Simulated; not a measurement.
**BiSb, one cell by several methods**

```
Sb Bi
1.0
     5.35984    0.00000    0.00000
    -2.67992    4.64176    0.00000
     0.00000    0.00000    6.87259
Sb Bi
2 2
Direct
  0.33333 0.66667 0.97053
  0.66667 0.33333 0.47053
  0.33333 0.66667 0.40547
  0.66667 0.33333 0.90547
```

Atom numbers follow the list: Sb1, Sb2, Bi3, Bi4.

The cell was built from the wurtzite type and relaxed in the same program, and has space group P6_3mc; it needn't be a known or the stable phase.

Spin–orbit coupling is left out, though it moves levels of the heavy atoms by tenths of an eV or more.

All numbers are computed: DFT, PBE, PAW with the program's default frozen-core files, scalar-relativistic; DFT, PBE, all-electron LAPW, scalar-relativistic.

For PAW: a Γ-centred 9×9×5 k mesh, Fermi–Dirac smearing of 0.08 eV, cutoff 420 eV, no spin polarisation. LAPW targets a basis error of 1 meV/atom. The runs share mesh, smearing and spin set-up. Plane-wave (PAW) pressures include the program's estimate of the Pulay term.

Stress and pressure are positive in compression.

Levels count from the Fermi level.

PAW results:

```json
{"quantity": "pressure (GPa)", "PAW": "0.00"}
{"quantity": "highest filled level at A (eV)", "PAW": "-2.156"}
{"quantity": "lowest empty level at A (eV)", "PAW": "0.854"}
{"quantity": "highest filled level at Γ (eV)", "PAW": "-1.689"}
{"quantity": "lowest empty level at Γ (eV)", "PAW": "0.038"}
{"quantity": "highest filled level at L (eV)", "PAW": "-1.408"}
{"quantity": "lowest empty level at L (eV)", "PAW": "0.305"}
```

Question: What does full-potential LAPW give for the same quantities?

Answer: 
```
                      quantity    LAPW
                pressure (GPa)    0.01
highest filled level at A (eV)  -2.156
  lowest empty level at A (eV)   0.854
highest filled level at Γ (eV)  -1.690
  lowest empty level at Γ (eV)   0.038
highest filled level at L (eV)  -1.408
  lowest empty level at L (eV)   0.306
```

Run times: of two timed runs behind this (inputs of 4 atoms), the shorter took 68 s of wall time and the longer 4.7 min, on one thread (processor not recorded). The program was a development build.
